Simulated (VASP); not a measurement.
Set up this calculation in VASP 6.6.1, as the native input.

```yaml
Task: single point
Functional: PBE
Dispersion: D3(BJ)
Potentials_or_basis: VASP PAW PBE potentials, release 64 (Sr_sv, Cl, Br)
Cutoff: 520 eV
k_mesh: 6 × 6 × 1
Occupations: gaussian, width 0.02 eV
Spin: no spin polarisation
Dipole_correction: yes
Further_INCAR_settings: ALGO = Normal; EDIFF = 1e-07; NBANDS = 19
```

The structure of SrBrCl lies in POSCAR:

```
SrBrCl
1.0
    4.4590200437      0.0000000000      0.0000000000
   -2.2295100218      3.8616246338      0.0000000000
    0.0000000000      0.0000000000     32.0000000000
Sr Cl Br
1 1 1
Direct
    0.0000000000      0.0000000000      0.5027008392
    0.3333333333      0.6666666667      0.5456344780
    0.6666666667      0.3333333333      0.4516646829
```

The cell was built by a generator and needn't be a form met in nature.

One way to write it, as run:

INCAR

```
PREC = Accurate ; ENCUT = 520
EDIFF = 1E-7 ; ISMEAR = 0
SIGMA = 0.02 ; LREAL = F
LASPH = T ; NELM = 100
ALGO = Normal ; ISIF = 2
LWAVE = F ; LCHARG = F
LDIPOL = T ; IDIPOL = 3
DIPOL = 0.5 0.5 0.500 ; GGA = PE
IVDW = 12 ; NBANDS = 19
```

KPOINTS

```
regular mesh
0
Gamma
  6 6 1
```

Potentials or basis: VASP PAW PBE potentials, release 64 (Sr_sv, Cl, Br).

Command:

```sh
$ cat potpaw_PBE.64/Sr_sv/POTCAR potpaw_PBE.64/Cl/POTCAR potpaw_PBE.64/Br/POTCAR > POTCAR
$ mpirun -np 1 vasp_std > vasp.out
```

It gave:

- Largest force: 0.020 eV/Å
- Band gap on the k mesh: 5.37 eV, direct
- Dispersion energy per atom: -0.139 eV

Run time: 3.4 min on 1 thread of Intel(R) Xeon(R) 6975P-C (Granite Rapids) (shared host), peak memory 0.69 GiB.
